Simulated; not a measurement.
# Mg started on a Ga site and Mg started on a Ga site, 5.66 Å apart on the ideal sites in zincblende GaAs, 64 atoms, charge 0

Theory: DFT, PBEsol, PAW, plane waves.

Command:

```sh
dft run in.yaml --threads 8 --pin off --max-ram 118750MiB --runs-dir r --events-out ev --progress --plain --backend cuda --devices 0, --max-vram 170GiB
```

The input less its lattice and atoms:

```yaml
crystal:
  symmetry: { detect: false }
kpoints:
  mp_grid: { grid: [1, 1, 1], shift: [0.25, 0.25, 0.25] }
hamiltonian:
  xc: pbesol
scf:
  occupations: { method: fermi_dirac, width: 0.01 }
relax:
  f_tol: 0.03
  max_steps: 80
  escape_saddle: false
  adjacent_minimum: "off"
output:
  forces: true
  eigenvalues: true
  populations: true
```

Start:

```
Ga Mg As
1.0
    11.32000    0.00000    0.00000
     0.00000   11.32000    0.00000
     0.00000    0.00000   11.32000
Ga Mg As
30 2 32
Direct
  0.99986 0.00103 0.00148
  0.99912 0.00235 0.49961
  0.00005 0.50185 0.99868
  0.50093 0.99945 0.00016
  0.49677 0.00048 0.49842
  0.49988 0.50172 0.00135
  0.25099 0.24875 0.00003
  0.24875 0.24926 0.50025
  0.25565 0.75001 0.00340
  0.24989 0.75125 0.49800
  0.75223 0.25022 0.99997
  0.74887 0.24741 0.50094
  0.74608 0.75056 0.00113
  0.75242 0.74746 0.50222
  0.24970 0.00021 0.24965
  0.25230 0.99870 0.75184
  0.24873 0.49734 0.25214
  0.25097 0.49863 0.74898
  0.74917 0.00048 0.25089
  0.75189 0.99927 0.74880
  0.74779 0.50272 0.25106
  0.75109 0.49869 0.75184
  0.00007 0.25151 0.24839
  0.99885 0.24860 0.74965
  0.99894 0.74954 0.25120
  0.99828 0.75164 0.74909
  0.49802 0.24975 0.24972
  0.50269 0.25055 0.74802
  0.49969 0.75082 0.25112
  0.50044 0.74933 0.74742
  0.00003 0.50005 0.49924
  0.50211 0.49999 0.50040
  0.12491 0.12607 0.12600
  0.12392 0.12420 0.62557
  0.12631 0.62263 0.12446
  0.12333 0.62541 0.62323
  0.62816 0.12340 0.12557
  0.62511 0.12459 0.62758
  0.62667 0.62486 0.12723
  0.62331 0.62787 0.62770
  0.37497 0.37696 0.12211
  0.37236 0.37555 0.62709
  0.37445 0.87448 0.12540
  0.37524 0.87355 0.62449
  0.87395 0.37355 0.12604
  0.87349 0.37059 0.62245
  0.87167 0.87723 0.12585
  0.87760 0.87129 0.62636
  0.37176 0.12562 0.37490
  0.37169 0.12499 0.87521
  0.37486 0.62756 0.37614
  0.37631 0.62345 0.87867
  0.87405 0.12679 0.37377
  0.87484 0.12389 0.87435
  0.87318 0.62638 0.37505
  0.87193 0.62495 0.87355
  0.13044 0.37301 0.37395
  0.12307 0.37261 0.87691
  0.13202 0.87346 0.37487
  0.12140 0.87407 0.87321
  0.62483 0.37690 0.37575
  0.62407 0.37047 0.87209
  0.62354 0.87661 0.37420
  0.62482 0.87267 0.87588
```

Steps:

```
 step  energy less the first (eV)  largest force component (eV/Å)
start                       0.000                           1.078
    1                      -0.649                           0.176
    2                      -0.672                           0.113
    3                      -0.685                           0.021
```

A structure on the way, about -0.65 eV from the start:

```xyz
64
Lattice="11.3200 0.0000 0.0000 0.0000 11.3200 0.0000 0.0000 0.0000 11.3200" Properties=species:S:1:pos:R:3 pbc="T T T"
Ga    0.0207   11.3148   11.3189
Ga    0.0054    0.0186    5.6748
Ga    0.0112    5.6796   11.3129
Ga    5.6767    0.0069   11.3189
Ga    5.6494   11.2988    5.6601
Ga    5.6386    5.6800   11.3139
Ga    2.8365    2.8312   11.3176
Ga    2.8296    2.8025    5.6605
Ga    2.8528    8.4800    0.0147
Ga    2.8003    8.5182    5.6526
Ga    8.5031    2.8444    0.0128
Ga    8.4953    2.7921    5.6790
Ga    8.4733    8.4957   11.3137
Ga    8.4892    8.5002    5.6772
Ga    2.8228    0.0009    2.8453
Ga    2.8415   11.3052    8.5080
Ga    2.8252    5.6518    2.8169
Ga    2.8232    5.6535    8.5016
Ga    8.4914   11.3158    2.8273
Ga    8.4947   11.3199    8.4951
Ga    8.4744    5.6692    2.8122
Ga    8.4943    5.6651    8.5310
Ga    0.0223    2.8338    2.8183
Ga   11.3024    2.8173    8.5046
Ga   11.2927    8.5029    2.8298
Ga    0.0174    8.5200    8.4900
Ga    5.6890    2.8259    2.8265
Ga    5.6708    2.8276    8.5036
Ga    5.6359    8.5034    2.8279
Ga    5.6978    8.4893    8.4721
Mg   11.3125    5.6585    5.6633
Mg    5.6667    5.6307    5.6400
As    1.4178    1.3999    1.4082
As    1.4114    1.4043    7.0937
As    1.3941    7.0801    1.4174
As    1.4431    7.1105    7.1186
As    7.0819    1.4036    1.4077
As    7.0496    1.3867    7.0804
As    7.0579    7.0743    1.4041
As    7.1091    7.0922    7.1092
As    4.2629    4.2344    1.4039
As    4.1841    4.1825    7.1375
As    4.2304    9.9239    1.3976
As    4.2412    9.8910    7.0819
As    9.9222    4.2522    1.4113
As    9.8414    4.1891    7.1321
As    9.8979    9.9141    1.3957
As    9.9127    9.9113    7.0768
As    4.2633    1.4036    4.2413
As    4.2359    1.4011    9.9155
As    4.1792    7.1268    4.2034
As    4.2486    7.0832    9.8904
As    9.9160    1.3989    4.2369
As    9.8966    1.3987    9.9260
As    9.8374    7.1249    4.2007
As    9.9148    7.0839    9.9091
As    1.4797    4.1964    4.1996
As    1.3916    4.2303    9.9133
As    1.3884    9.9194    4.2460
As    1.4242    9.8869    9.9258
As    7.1386    4.1797    4.2041
As    7.0532    4.2380    9.9270
As    7.0659    9.9078    4.2367
As    7.0639    9.9093    9.9079
```

End:

```xyz
64
Lattice="11.3200 0.0000 0.0000 0.0000 11.3200 0.0000 0.0000 0.0000 11.3200" Properties=species:S:1:pos:R:3 pbc="T T T"
Ga    0.0140   11.3169    0.0000
Ga   11.3177   11.3147    5.6684
Ga   11.3169    5.6654   11.3182
Ga    5.6741   11.3172   11.3189
Ga    5.6555   11.3168    5.6678
Ga    5.6559    5.6659   11.3178
Ga    2.8383    2.8405    0.0090
Ga    2.8375    2.8100    5.6664
Ga    2.8339    8.4834    0.0003
Ga    2.8196    8.5049    5.6711
Ga    8.4991    2.8401    0.0109
Ga    8.4974    2.8066    5.6665
Ga    8.4939    8.4810    0.0003
Ga    8.4794    8.5054    5.6735
Ga    2.8383    0.0065    2.8430
Ga    2.8335   11.3149    8.4871
Ga    2.8367    5.6661    2.8144
Ga    2.8194    5.6718    8.5083
Ga    8.4995    0.0052    2.8435
Ga    8.4925   11.3149    8.4876
Ga    8.4963    5.6655    2.8143
Ga    8.4801    5.6716    8.5091
Ga    0.0413    2.8272    2.8298
Ga   11.3044    2.8224    8.5018
Ga   11.3056    8.4990    2.8260
Ga    0.0265    8.4898    8.4906
Ga    5.7018    2.8274    2.8272
Ga    5.6465    2.8245    8.5031
Ga    5.6468    8.5017    2.8273
Ga    5.6870    8.4896    8.4904
Mg   11.2997    5.6448    5.6491
Mg    5.6430    5.6445    5.6459
As    1.4171    1.3987    1.4031
As    1.3946    1.4003    7.0780
As    1.3957    7.0714    1.4070
As    1.4444    7.1023    7.1082
As    7.0778    1.3964    1.4027
As    7.0544    1.4008    7.0780
As    7.0543    7.0706    1.4075
As    7.1053    7.1018    7.1083
As    4.2616    4.2422    1.4163
As    4.1739    4.1868    7.1430
As    4.2357    9.9152    1.4037
As    4.2490    9.9010    7.0748
As    9.9233    4.2426    1.4163
As    9.8317    4.1847    7.1428
As    9.8953    9.9140    1.4030
As    9.9091    9.9012    7.0765
As    4.2635    1.4110    4.2448
As    4.2349    1.3975    9.9206
As    4.1749    7.1355    4.1934
As    4.2501    7.0714    9.9066
As    9.9250    1.4086    4.2461
As    9.8940    1.3973    9.9206
As    9.8335    7.1358    4.1937
As    9.9112    7.0710    9.9061
As    1.4772    4.1943    4.2018
As    1.3980    4.2393    9.9177
As    1.3981    9.9116    4.2442
As    1.4103    9.9059    9.9119
As    7.1383    4.1917    4.2001
As    7.0593    4.2390    9.9188
As    7.0582    9.9136    4.2458
As    7.0707    9.9034    9.9116
```

The run converged.

Time: 4.9 s of wall time on one NVIDIA GB200 with 8 processor threads, on a host shared with other runs; peak host memory 2.1 GiB.

Question: How much energy did the relaxation gain, and which atom moved most?

Answer: 0.68 eV in 3 steps, from a start with small random displacements; atom 61 (As) moved 0.11 Å, the median atom 0.04 Å (drift of the whole cell removed).

The run had no spin, and a state with a moment may lie lower. The one k point has no symmetry partners, which can distort the end along one axis.
